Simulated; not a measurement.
Level of theory: DFT PBE, scalar-relativistic, plane waves, PAW. Settings: cutoff 420 eV, Γ-centred meshes spaced at most about 0.3 Å⁻¹, and about 0.25 Å⁻¹ or finer for metals (2π included), Gaussian smearing. No spin polarisation.

All energies are static (0 K, no zero-point motion).

Compare these two cells of Hf2TiN3, each relaxed at this level.

A.

```
CELL_PARAMETERS angstrom
3.09538 0.00000 0.00000
-1.54769 2.68067 0.00000
0.00000 0.00000 16.05020
ATOMIC_POSITIONS crystal
Hf 0.66667 0.33333 0.08607
Hf 0.66667 0.33333 0.41393
Hf 0.33333 0.66667 0.91393
Hf 0.33333 0.66667 0.58607
Ti 0.66667 0.33333 0.75000
Ti 0.33333 0.66667 0.25000
N 0.00000 0.00000 0.82924
N 0.00000 0.00000 0.17076
N 0.00000 0.00000 0.50000
N 0.00000 0.00000 0.00000
N 0.00000 0.00000 0.32924
N 0.00000 0.00000 0.67076
```

B.

```
CELL_PARAMETERS angstrom
3.16399 0.00000 0.00000
-1.58199 2.74009 0.00000
0.00000 0.00000 7.67369
ATOMIC_POSITIONS crystal
Hf 0.33333 0.66667 0.67576
Hf 0.66667 0.33333 0.32424
Ti 0.00000 0.00000 0.00000
N 0.66667 0.33333 0.84226
N 0.00000 0.00000 0.50000
N 0.33333 0.66667 0.15774
```

Question: Which would you expect to be lower, and how large is the difference?

Answer: B is lower, by 71 meV/atom. A has space group P6_3/mmc (No. 194), 11.1 Å³/atom and no gap on its mesh; B has Hf and Ti ordered on rock salt sites, space group P-3m1 (No. 164), 11.1 Å³/atom and no gap. In A, around Hf lie 6 N at 2.25–2.26 Å, 6 Hf at 3.10 Å and 3 Ti at 3.18 Å; Ti is surrounded by 6 N at 2.19 Å, 6 Ti at 3.10 Å and 6 Hf at 3.18 Å; around N on a site of symmetry 3m lie 3 Ti at 2.19 Å and 3 Hf at 2.25 Å; 1 more site not described. In B, Hf has 6 N at 2.23–2.27 Å, 3 Ti at 3.09 Å and 9 Hf at 3.16–3.26 Å; Ti is surrounded by 6 N at 2.19 Å and 6 Hf at 3.09 Å; N on a site of symmetry 3m is surrounded by 3 Ti at 2.19 Å and 3 Hf at 2.23 Å; 1 more site not described. Both come from invented guesses. Shaken at random and relaxed again, A came back.

These runs have no spin–orbit coupling, which can matter for Hf. Cells without such a test can be saddle points.
